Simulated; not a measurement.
# CHF3 + H2O: molecular dynamics

The plan is to follow the two partners and see whether they stay together, part or react. The start is relaxed first. Runs: 300 steps of 0.5 fs at constant energy, with velocities drawn for 1000 K. SMILES of the start: O.FC(F)F.

Method: RKS PBE-D4/6-31G.

## (1) The starting structure

Bond lengths: O1–H2 0.958 Å, O1–H3 0.958 Å, F4–C5 1.328 Å, C5–F6 1.333 Å, C5–F7 1.330 Å, C5–H8 1.100 Å. Angles: H2–O1–H3 107.0°, F4–C5–F6 108.1°, F4–C5–F7 108.1°, F4–C5–H8 111.7°, F6–C5–F7 108.1°, F6–C5–H8 110.3°, F7–C5–H8 110.4°.

Coordinates:

```xyz
8

O     0.3189    0.0717   -1.7798
H    -0.2278    0.5673   -2.3915
H     0.1093   -0.8546   -1.9036
F     0.3958    0.1609    2.4456
C     0.0071    0.0663    1.1788
F    -0.2688   -1.2130    0.9255
F    -1.1145    0.7670    1.0370
H     0.7800    0.4344    0.4881
```

## (2) Preparing the start

The input, input.yaml:

```yaml
crystal:
  periodic: [false, false, false]
  atoms:
    - { symbol: O, position_ang: [0.3189, 0.0717, -1.7798] }
    - { symbol: H, position_ang: [-0.2278, 0.5673, -2.3915] }
    - { symbol: H, position_ang: [0.1093, -0.8546, -1.9036] }
    - { symbol: F, position_ang: [0.3958, 0.1609, 2.4456] }
    - { symbol: C, position_ang: [0.0071, 0.0663, 1.1788] }
    - { symbol: F, position_ang: [-0.2688, -1.213, 0.9255] }
    - { symbol: F, position_ang: [-1.1145, 0.767, 1.037] }
    - { symbol: H, position_ang: [0.78, 0.4344, 0.4881] }
basis:
  gaussian: { orbitals: "6-31G" }
hamiltonian:
  xc: pbe
  dispersion: d4
relax:
  f_tol: 0.02
  max_steps: 40
```

Started as:

```console
dft run input.yaml --threads 1 --pin off --max-ram 2048MiB --backend cpu --events-out ev --progress --plain --runs-dir out
```

The log of the run, cut to the lines that bear on the results:

```text
Warning: RAYON_NUM_THREADS=1 ignored (pool sized by the plan → 1); use --threads N
[...]
Functional definition: PBE
[...]
623 factors; integrals over basis functions are off by at most 1.4e-4 eV
[...]
mean field -11268.85240750 eV, -414.1226876733 hartree, gradient 6.8e-6 eV, S^2 0.000000; 0 other end points of the search recorded, 0 dependent functions left out
[...]
reference -11268.85242518 eV, -414.1226883227 hartree; 22, 22 occupied and 29, 29 virtual orbitals, 623 factors
relax step   1: F+E_penalty+E_count = -11268.93475131 eV  Δ(F+E_penalty+E_count) = +0.000e0 eV  max|allowed force component| = 3.175e0 eV/Å  Δτ_max = 0.0000 Å  (24 SCF iters, accepted)
[...]
relax step   6: F+E_penalty+E_count = -11269.30641564 eV  Δ(F+E_penalty+E_count) = -2.435e-3 eV  max|allowed force component| = 1.538e-1 eV/Å  Δτ_max = 0.0313 Å  (25 SCF iters, accepted)
[...]
relax step  11: F+E_penalty+E_count = -11269.31372362 eV  Δ(F+E_penalty+E_count) = +4.439e-4 eV  max|allowed force component| = 3.936e-1 eV/Å  Δτ_max = 0.1349 Å  (27 SCF iters, rejected (line search))
[...]
relax step  16: F+E_penalty+E_count = -11269.32624916 eV  Δ(F+E_penalty+E_count) = -2.044e-3 eV  max|allowed force component| = 1.054e-1 eV/Å  Δτ_max = 0.0702 Å  (26 SCF iters, accepted)
[...]
relax step  21: F+E_penalty+E_count = -11269.32933786 eV  Δ(F+E_penalty+E_count) = -4.143e-4 eV  max|allowed force component| = 1.171e-2 eV/Å  Δτ_max = 0.0173 Å  (27 SCF iters, accepted)
relax step  22: F+E_penalty+E_count = -11269.32970714 eV  Δ(F+E_penalty+E_count) = -3.693e-4 eV  max|allowed force component| = 1.340e-1 eV/Å  Δτ_max = 0.0617 Å  (26 SCF iters, accepted)
```

## (3) The log goes on: start relaxed

The log, continued, cut to the lines that bear on the results:

```text
relax step  23: F+E_penalty+E_count = -11269.33003453 eV  Δ(F+E_penalty+E_count) = -3.274e-4 eV  max|allowed force component| = 1.395e-1 eV/Å  Δτ_max = 0.0335 Å  (24 SCF iters, accepted)
[...]
relax step  25: F+E_penalty+E_count = -11269.33078574 eV  Δ(F+E_penalty+E_count) = -1.916e-4 eV  max|allowed force component| = 1.175e-1 eV/Å  Δτ_max = 0.0502 Å  (26 SCF iters, accepted)
[...]
relax step  27: F+E_penalty+E_count = -11269.33115481 eV  Δ(F+E_penalty+E_count) = -1.600e-4 eV  max|allowed force component| = 1.589e-2 eV/Å  Δτ_max = 0.0300 Å  (26 SCF iters, accepted)
[...]
relax step  29: F+E_penalty+E_count = -11269.33127268 eV  Δ(F+E_penalty+E_count) = -1.179e-4 eV  max|allowed force component| = 2.606e-2 eV/Å  Δτ_max = 0.0232 Å  (25 SCF iters, accepted)
[...]
reference -11269.24851468 eV, -414.1372443435 hartree; 22, 22 occupied and 29, 29 virtual orbitals, 623 factors
Total energy: -11269.33134248 eV, -414.1402882089 hartree
Atom 0 at     0.329657     0.113408    -1.684460 Å, force    -0.001630    -0.003784    -0.014558 eV/Å
Atom 1 at     0.433796     0.253907    -2.651173 Å, force     0.001567     0.001828     0.010846 eV/Å
Atom 2 at    -0.005719    -0.798060    -1.524058 Å, force    -0.000158     0.001606     0.004161 eV/Å
Atom 3 at     0.857733    -0.002028     2.098298 Å, force    -0.004576     0.001150    -0.005716 eV/Å
Atom 4 at    -0.121123     0.145376     1.117715 Å, force     0.000203     0.002925     0.006785 eV/Å
Atom 5 at    -0.475907    -1.148396     0.675369 Å, force     0.000195    -0.001871    -0.001441 eV/Å
Atom 6 at    -1.249974     0.708033     1.710366 Å, force     0.004881    -0.001758    -0.002044 eV/Å
Atom 7 at     0.231538     0.727760     0.258043 Å, force    -0.000481    -0.000096     0.001968 eV/Å
Dipole moment:     0.053967    -0.073366    -0.722859 e Å
```

It took 49 s on 1 thread of Arm Neoverse V2, shared host; peak memory 0.13 GiB.

Step by step, one in 2:

```tsv
step	energy from step 1 (eV)	largest force component (eV/Å)
1	0.0000	3.1748
3	-0.3509	0.9083
5	-0.3692	0.3875
7	-0.3727	0.0897
9	-0.3762	0.1105
11x	-0.3790	0.3936
13	-0.3851	0.1160
15	-0.3895	0.1903
17	-0.3927	0.1906
19	-0.3942	0.1213
21	-0.3946	0.0117
23	-0.3953	0.1395
25	-0.3960	0.1176
27	-0.3964	0.0159
29	-0.3965	0.0261
31	-0.3966	0.0146
```

Step 1 is the start. 5 steps were tried and not accepted (marked x).

After: Bond lengths: O1–H2 0.982 Å, O1–H3 0.984 Å, F4–C5 1.393 Å, C5–F6 1.413 Å, C5–F7 1.394 Å, C5–H8 1.097 Å. Angles: H2–O1–H3 109.2°, F4–C5–F6 107.5°, F4–C5–F7 108.2°, F4–C5–H8 112.5°, F6–C5–F7 107.4°, F6–C5–H8 108.8°, F7–C5–H8 112.3°.

## (4) Dynamics

300 steps of 0.5 fs at constant energy, with velocities drawn for 1000 K, from the relaxed start.

The input, input.yaml:

```yaml
crystal:
  periodic: [false, false, false]
  atoms:
    - { symbol: O, position_ang: [0.329657, 0.113408, -1.68446] }
    - { symbol: H, position_ang: [0.433796, 0.253907, -2.651173] }
    - { symbol: H, position_ang: [-0.005719, -0.79806, -1.524058] }
    - { symbol: F, position_ang: [0.857733, -0.002028, 2.098298] }
    - { symbol: C, position_ang: [-0.121123, 0.145376, 1.117715] }
    - { symbol: F, position_ang: [-0.475907, -1.148396, 0.675369] }
    - { symbol: F, position_ang: [-1.249974, 0.708033, 1.710366] }
    - { symbol: H, position_ang: [0.231538, 0.72776, 0.258043] }
basis:
  gaussian: { orbitals: "6-31G" }
hamiltonian:
  xc: pbe
  dispersion: d4
md:
  timestep: 0.5
  n_steps: 300
  ensemble: nve
  temperature: 1000.0
  initial_velocities: maxwell_boltzmann
  seed: 676314
```

Started as:

```console
dft run input.yaml --threads 1 --pin off --max-ram 2048MiB --backend cpu --events-out ev --progress --plain --runs-dir out
```

The log of the run, cut to the lines that bear on the results:

```text
Warning: RAYON_NUM_THREADS=1 ignored (pool sized by the plan → 1); use --threads N
[...]
[... 1 set-up line as earlier in the session ...]
[...]
621 factors; integrals over basis functions are off by at most 1.4e-4 eV
[...]
mean field -11269.24845435 eV, -414.1372421263 hartree, gradient 4.0e-6 eV, S^2 0.000000; 0 other end points of the search recorded, 0 dependent functions left out
[...]
reference -11269.24847155 eV, -414.1372427585 hartree; 22, 22 occupied and 29, 29 virtual orbitals, 621 factors
md step     0: t =     0.00 fs  T =  1000.0 K  F+E_penalty+E_count = -11269.33128214 eV  E_kin = 0.775560 eV  conserved = -11268.55572215 eV  (26 SCF iters)
[...]
md step    18: t =     9.00 fs  T =   575.0 K  F+E_penalty+E_count = -11268.99913555 eV  E_kin = 0.445958 eV  conserved = -11268.55317722 eV  (27 SCF iters, 3 dispersion substeps)
[...]
md step    36: t =    18.00 fs  T =   621.2 K  F+E_penalty+E_count = -11269.03652027 eV  E_kin = 0.481816 eV  conserved = -11268.55470411 eV  (27 SCF iters, 3 dispersion substeps)
[...]
md step    54: t =    27.00 fs  T =   489.9 K  F+E_penalty+E_count = -11268.93450036 eV  E_kin = 0.379912 eV  conserved = -11268.55458801 eV  (29 SCF iters, 3 dispersion substeps)
[...]
md step    70: t =    35.00 fs  T =   483.8 K  F+E_penalty+E_count = -11268.92691495 eV  E_kin = 0.375242 eV  conserved = -11268.55167273 eV  (27 SCF iters, 3 dispersion substeps)
md step    71: t =    35.50 fs  T =   502.3 K  F+E_penalty+E_count = -11268.94185024 eV  E_kin = 0.389556 eV  conserved = -11268.55229386 eV  (26 SCF iters, 3 dispersion substeps)
```

## (5) The output, continued: dynamics from the start

Output, continued, cut to the lines that bear on the results:

```text
md step    72: t =    36.00 fs  T =   534.3 K  F+E_penalty+E_count = -11268.96748761 eV  E_kin = 0.414413 eV  conserved = -11268.55307491 eV  (27 SCF iters, 3 dispersion substeps)
[...]
md step    94: t =    47.00 fs  T =   518.5 K  F+E_penalty+E_count = -11268.95420915 eV  E_kin = 0.402126 eV  conserved = -11268.55208307 eV  (26 SCF iters, 3 dispersion substeps)
[...]
md step   116: t =    58.00 fs  T =   379.7 K  F+E_penalty+E_count = -11268.84683104 eV  E_kin = 0.294494 eV  conserved = -11268.55233675 eV  (28 SCF iters, 3 dispersion substeps)
[...]
md step   138: t =    69.00 fs  T =   619.1 K  F+E_penalty+E_count = -11269.03349488 eV  E_kin = 0.480157 eV  conserved = -11268.55333742 eV  (27 SCF iters, 3 dispersion substeps)
[...]
md step   160: t =    80.00 fs  T =   614.1 K  F+E_penalty+E_count = -11269.02840935 eV  E_kin = 0.476256 eV  conserved = -11268.55215324 eV  (26 SCF iters, 3 dispersion substeps)
md step   161: t =    80.50 fs  T =   650.9 K  F+E_penalty+E_count = -11269.05764556 eV  E_kin = 0.504849 eV  conserved = -11268.55279700 eV  (27 SCF iters, 3 dispersion substeps)
md step   162: t =    81.00 fs  T =   690.3 K  F+E_penalty+E_count = -11269.08911208 eV  E_kin = 0.535363 eV  conserved = -11268.55374886 eV  (27 SCF iters, 3 dispersion substeps)
```

## (6) The log goes on: dynamics from the start

Output, continued, cut to the lines that bear on the results:

```text
md step   163: t =    81.50 fs  T =   714.3 K  F+E_penalty+E_count = -11269.10859642 eV  E_kin = 0.553966 eV  conserved = -11268.55463005 eV  (27 SCF iters, 3 dispersion substeps)
[...]
md step   181: t =    90.50 fs  T =   475.4 K  F+E_penalty+E_count = -11268.92205846 eV  E_kin = 0.368685 eV  conserved = -11268.55337328 eV  (28 SCF iters, 3 dispersion substeps)
[...]
md step   199: t =    99.50 fs  T =   417.7 K  F+E_penalty+E_count = -11268.87645643 eV  E_kin = 0.323973 eV  conserved = -11268.55248388 eV  (28 SCF iters, 3 dispersion substeps)
[...]
md step   217: t =   108.50 fs  T =   474.3 K  F+E_penalty+E_count = -11268.92134123 eV  E_kin = 0.367871 eV  conserved = -11268.55347058 eV  (27 SCF iters, 3 dispersion substeps)
[...]
Total energy: -11268.94845172 eV, -414.1262172332 hartree
Atom 0 at     1.028487    -0.015125    -2.030582 Å, force    -0.677246     0.709275    -0.387029 eV/Å
Atom 1 at     0.969702    -0.545251    -2.854565 Å, force     0.065492    -0.127825     0.067340 eV/Å
Atom 2 at     1.608744    -0.453092    -1.396324 Å, force     0.549649    -0.541322     0.491815 eV/Å
Atom 3 at     0.860893     0.199426     1.548224 Å, force     0.401141    -0.286904     0.478839 eV/Å
Atom 4 at    -0.486006     0.247113     1.266520 Å, force    -0.609263    -1.397157    -1.280850 eV/Å
Atom 5 at    -0.890273    -1.058011     0.759797 Å, force     0.639148     1.464667     0.273384 eV/Å
Atom 6 at    -1.263587     0.466436     2.360040 Å, force    -0.199216     0.065330     1.365652 eV/Å
Atom 7 at    -0.656013     1.062826     0.585758 Å, force    -0.169704     0.113935    -1.009150 eV/Å
Dipole moment:     0.198645    -0.089739    -0.283739 e Å
```

Wall time 6.8 min (1 thread of Arm Neoverse V2, shared host); peak memory 0.094 GiB.

## (7) Frames and traces

One step in 12; energies are changes from step 0:

```tsv
time (fs)	T (K)	potential energy change (meV/atom)	total energy change (meV/atom)	closest contact of the partners (Å)
0.0	1000	0.0	0.00	2.04
6.0	658	33.4	0.22	1.86
12.0	657	33.6	0.38	1.81
18.0	621	36.8	0.13	1.90
24.0	341	64.3	0.38	1.77
30.0	369	61.8	0.58	1.78
36.0	534	45.5	0.33	1.72
42.0	444	54.2	0.33	1.93
48.0	586	40.5	0.42	1.97
54.0	552	43.7	0.20	2.00
60.0	539	44.9	0.19	2.06
66.0	571	42.1	0.49	2.17
72.0	591	40.0	0.37	2.31
78.0	626	36.6	0.35	2.32
84.0	510	48.1	0.60	2.48
90.0	421	56.5	0.44	2.55
96.0	486	49.9	0.13	2.67
102.0	493	49.5	0.34	2.68
108.0	448	53.8	0.32	2.76
114.0	684	30.7	0.04	2.91
120.0	405	58.1	0.41	3.02
126.0	389	59.7	0.47	3.04
132.0	327	65.5	0.27	2.97
138.0	281	70.1	0.43	3.04
144.0	385	60.1	0.43	3.12
150.0	507	47.9	0.08	3.11
```

time (fs), T (K) and a bar:
```
      0.0       1000 ##############################
      6.5        600 #############
     13.0        662 ################
     19.5        424 #####
     26.0        351 ##
     32.5        608 #############
     39.0        559 ###########
     45.5        506 #########
     52.0        528 ##########
     58.5        439 ######
     65.0        660 ################
     71.5        589 ############
     78.5        603 #############
     85.0        573 ############
     91.5        537 ##########
     98.0        406 #####
    104.5        451 #######
    111.0        442 ######
    117.5        512 #########
    124.0        501 #########
    130.5        328 #
    137.0        297 
    143.5        344 ##
    150.0        507 #########
```

## (8) Frames from the trajectory

Extended XYZ, with forces in eV/Å:

```xyz
8
time_fs=19.0 T=482 dE=0.4051
O     0.430    0.113   -1.519   -0.188    1.229   -1.436
H    -0.048    0.352   -2.368    0.478   -0.237    0.694
H     0.264   -0.816   -1.321   -0.222   -1.008    0.247
F     0.850    0.041    1.935    0.736   -0.249    0.636
C    -0.199    0.175    1.067   -0.438   -2.834    2.166
F    -0.505   -1.254    0.640   -0.062    2.234    0.537
F    -1.230    0.749    1.775   -0.735   -0.418   -0.128
H     0.088    0.728    0.256    0.431    1.284   -2.716
8
time_fs=37.5 T=590 dE=0.3199
O     0.534    0.112   -1.475   -0.745    1.160   -1.840
H    -0.251    0.272   -2.090    0.837    0.030    0.306
H     0.413   -0.789   -1.161    0.106   -1.403    0.428
F     0.925    0.056    1.828   -0.673   -0.007   -0.303
C    -0.247    0.121    1.033    0.479    2.122    0.120
F    -0.576   -1.181    0.681   -0.365   -0.695    0.051
F    -1.279    0.699    1.813    0.405   -0.644   -0.233
H    -0.070    0.709    0.066   -0.044   -0.564    1.470
8
time_fs=56.0 T=378 dE=0.4862
O     0.635    0.091   -1.559   -1.155    1.425   -1.487
H    -0.116    0.084   -2.235    0.737    0.297    0.517
H     0.714   -0.824   -1.307    0.362   -1.727    0.786
F     0.962    0.066    1.750    0.081    0.437    0.759
C    -0.235    0.239    1.121   -1.663   -1.761   -3.439
F    -0.681   -1.138    0.725    0.967    0.802   -0.060
F    -1.322    0.595    1.875    0.310    1.040    1.185
H    -0.168    0.793    0.103    0.360   -0.513    1.740
8
time_fs=75.0 T=641 dE=0.2816
O     0.729    0.060   -1.688   -1.623    1.732   -1.912
H     0.194   -0.098   -2.541    0.637    0.450    1.071
H     1.026   -0.796   -1.435    0.941   -2.175    0.887
F     0.921    0.106    1.740   -0.800   -0.128   -0.371
C    -0.357    0.138    1.096    0.967    2.655    1.129
F    -0.695   -1.081    0.709   -0.548   -2.732   -0.535
F    -1.294    0.598    2.042    0.184   -0.160   -0.046
H    -0.328    0.798    0.237    0.243    0.359   -0.223
8
time_fs=94.0 T=312 dE=0.5385
O     0.811    0.025   -1.818   -1.531    1.462   -1.964
H     0.545   -0.219   -2.766    0.245    0.396    1.182
H     1.300   -0.705   -1.480    1.212   -1.805    0.964
F     0.830    0.138    1.717    0.654   -0.208   -0.310
C    -0.418    0.219    1.113    0.131   -3.079    3.365
F    -0.715   -1.157    0.663   -0.028    2.412    0.549
F    -1.243    0.613    2.216   -0.228   -0.587   -1.383
H    -0.381    0.939    0.379   -0.456    1.409   -2.403
8
time_fs=112.5 T=568 dE=0.3381
O     0.889    0.001   -1.921   -1.480    1.244   -1.908
H     0.792   -0.315   -2.872    0.100    0.281    1.005
H     1.441   -0.604   -1.456    1.304   -1.482    1.073
F     0.846    0.153    1.656    0.617   -0.001    0.258
C    -0.463    0.186    1.216    0.405    1.525   -2.859
F    -0.763   -1.064    0.716   -0.410   -0.917    0.283
F    -1.257    0.547    2.253   -0.902   -0.075    1.093
H    -0.595    0.906    0.341    0.366   -0.576    1.054
8
time_fs=131.0 T=323 dE=0.5281
O     0.961   -0.013   -1.993   -1.358    0.978   -1.666
H     0.934   -0.425   -2.904    0.075    0.230    0.800
H     1.525   -0.518   -1.425    1.211   -1.164    1.063
F     0.918    0.166    1.596   -1.182    0.472   -0.256
C    -0.438    0.253    1.188   -1.465   -0.119   -0.247
F    -0.850   -1.016    0.793    0.521   -0.442   -0.616
F    -1.329    0.454    2.316    1.442    0.821   -0.802
H    -0.648    0.977    0.300    0.756   -0.776    1.724
8
time_fs=150.0 T=507 dE=0.3828
O     1.028   -0.015   -2.031   -0.677    0.709   -0.387
H     0.970   -0.545   -2.855    0.066   -0.128    0.067
H     1.609   -0.453   -1.396    0.550   -0.541    0.492
F     0.861    0.199    1.548    0.401   -0.287    0.479
C    -0.486    0.247    1.266   -0.609   -1.397   -1.281
F    -0.890   -1.058    0.760    0.639    1.465    0.273
F    -1.264    0.466    2.360   -0.199    0.065    1.366
H    -0.656    1.063    0.586   -0.170    0.114   -1.009
```

## (9) Results

| quantity | value |
| --- | --- |
| relaxation of the start | 25 moves, 0.397 eV lower |
| length | 300 steps of 0.5 fs |
| temperature, first and last step | 1000 and 507 K |
| temperature, second half | mean 461 K, from 281 to 714 K |
| potential energy, second half | +53 meV/atom from the start |
| largest change of the total energy | 0.60 meV/atom |
| bonds formed or broken | 0 |

In words: The temperature starts at 1000 K and averages 461 K in the second half, where it ranges from 281 to 714 K; a mean near half the start is what vibrations about a minimum give, since they share energy equally between motion and strain. The total energy strays from its start by at most 0.60 meV/atom, 1.2 % of the mean kinetic energy, which is good for a step of 0.5 fs. No bond forms or breaks. The partners' closest contact goes from 2.04 to 3.11 Å: they drift apart. 150 fs on 8 atoms is far too short and small for converged averages. The nuclei move classically, without zero-point motion, which matters most for hydrogen. The basis is very small, so the numbers are rough.
